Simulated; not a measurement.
**Calculated with an electronic-structure code: CdSeBr, settings compared**

Launch command:

```bash
dft run input.yaml --threads 1 --pin off --max-ram 2560MiB --backend cpu --events-out ev --progress --plain --runs-dir out
```

Input:

```yaml
crystal:
  lattice:
    - [6.299838, 0.0, 0.0]
    - [0.0, 4.317867, 0.0]
    - [-0.204669, 0.0, 8.815375]
  atoms:
    - { symbol: Cd, position: [0.049, 0.25, 0.202] }
    - { symbol: Cd, position: [0.951, 0.75, 0.798] }
    - { symbol: Br, position: [0.737, 0.25, 0.027] }
    - { symbol: Br, position: [0.263, 0.75, 0.973] }
    - { symbol: Se, position: [0.351, 0.25, 0.364] }
    - { symbol: Se, position: [0.649, 0.75, 0.636] }
  symmetry: { tolerance: 0.0003 }
kpoints:
  mp_grid: { grid: [3, 4, 2], shift: [0, 0, 0] }
magnetization:
  spin_polarized: false
scf:
  occupations: { method: fermi_dirac }
hamiltonian:
  pseudopotentials: { kind: paw }
  xc: pbe
basis:
  ecutwfc: 420
output:
  forces: true
  stress: true
  eigenvalues: true
```

Origin of the cell: a known structure type with other elements, at an estimated volume, so it need not be a known compound.

The smearing width isn't typed, so it takes its default of 0.1 eV.

Output of this run (shortened):

```
SCF iter   1: F=—  HF=-33013.489417 eV  Δρ=2.84e-3  dr2=2.77e-2  defer=14
SCF iter   2: F=—  HF=-33013.494945 eV  Δρ=3.12e-3  dr2=2.13e-2  defer=24
SCF iter   3: F=—  HF=-33013.490506 eV  Δρ=3.74e-4  dr2=1.07e-3  defer=24
SCF iter   4: F=—  HF=-33013.490435 eV  Δρ=1.89e-4  dr2=2.52e-4  defer=24
SCF iter   5: F=—  HF=-33013.490398 eV  Δρ=9.65e-5  dr2=7.45e-5  defer=24
SCF iter   6: F=—  HF=-33013.490342 eV  Δρ=3.63e-5  dr2=9.02e-6  defer=24
SCF iter   7: F=—  HF=-33013.490340 eV  Δρ=1.71e-5  dr2=1.14e-6  defer=24
SCF iter   8: F=—  HF=-33013.490340 eV  Δρ=6.38e-6  dr2=1.86e-7  defer=24
SCF iter   9: F=-33013.490340 eV  HF=-33013.490340 eV  Δρ=1.65e-6  dr2=8.62e-9
SCF 1 converged in 9 iterations: F = -33013.490340 eV  dr2 = 8.62e-9
SCF converged after 9 iterations
Free energy (F): -33013.490340 eV
Harris-Foulkes:  -33013.490340 eV  (|F-HF|=6.11e-9)
Internal energy: -33013.230298 eV  (E = F + TS)
E sigma→0 (E₀):  -33013.360319 eV
Entropy (-TS):   -0.260043 eV (-43.340 meV/atom)
Fermi energy:    2.471095 eV
--- Per-component energies (eV) ---
  E_band       = -2176.272444
  E_kinetic    = 1508.325305
  E_local      = -16388.373689  (includes V_loc(G=0)·N_el)
  E_nonlocal   = -983.832582
  E_hartree    = 7596.560354
  E_xc         = -1085.464868
  E_vxc        = -839.162130  (∫ρ·V_xc dr)
  E_paw        = -16482.642153  (= ΣΔE_a)
  E_vpaw       = -666.347117  (= ΣTr[D̂ρ^β])
  E_aug_tail   = -0.001181  (compensation charges beyond the density's cutoff)
  E_ewald      = -7177.801483
  E_smearing   = -0.260043  (= −TS)
  Σ components = -33013.490340   (vs F -33013.490340, Δ=0.00e0)
--- Forces (eV/Å), atoms counted from 1 ---
  atom   1  Cd    -0.591896     0.000000    -0.812186
  atom   2  Cd     0.591896    -0.000000     0.812186
  atom   3  Br    -0.194955     0.000000    -0.103666
  atom   4  Br     0.194955    -0.000000     0.103666
  atom   5  Se     1.104016    -0.000000     1.069206
  atom   6  Se    -1.104016     0.000000    -1.069206
  max |Σ_I F_I| component: 2.22e-16 eV/Å
--- Stress (GPa, compression-positive) ---
        3.252346       0.000000       2.689604
        0.000000      -0.663811      -0.000000
        2.689604      -0.000000       1.573714
  P = ⅓ Tr σ = 1.3874 GPa (13.874 kbar)
```

The same input was run again with these changes:

1. `scf.lower_state_search` default → standard
2. `basis.xc_grid` default → 4
3. `kpoints.mp_grid.grid` [3, 4, 2] → [2, 3, 2]
4. `hamiltonian.xc` pbe → pbesol

```json
{"run": "base", "end": "converged", "SCF iterations": "9", "P (GPa)": "1.39", "max force component (eV/Å)": "1.104", "moment (μB)": "–", "ΔE(σ→0) (meV/atom)": "0"}
{"run": "1", "end": "converged", "SCF iterations": "9", "P (GPa)": "1.39", "max force component (eV/Å)": "1.104", "moment (μB)": "–", "ΔE(σ→0) (meV/atom)": "0.00"}
{"run": "2", "end": "converged", "SCF iterations": "9", "P (GPa)": "1.39", "max force component (eV/Å)": "1.104", "moment (μB)": "–", "ΔE(σ→0) (meV/atom)": "0.00"}
{"run": "3", "end": "converged", "SCF iterations": "9", "P (GPa)": "1.33", "max force component (eV/Å)": "1.079", "moment (μB)": "–", "ΔE(σ→0) (meV/atom)": "-8.62"}
{"run": "4", "end": "converged", "SCF iterations": "9", "P (GPa)": "-0.12", "max force component (eV/Å)": "0.907", "moment (μB)": "–", "ΔE(σ→0) (meV/atom)": "–"}
```

Energies are compared only where functional, datasets, charge and starting cell are the same.

Not properties of the system: run 3 (too coarse or loose: `kpoints.mp_grid.grid` = [2, 3, 2]).

Caveats of the base run: the k mesh is coarse if the cell is a metal.

Time of the base run: 5.4 s on 1 thread of Intel(R) Xeon(R) 6975P-C (Granite Rapids) (shared host), peak memory 0.56 GiB, from the program's own first density.
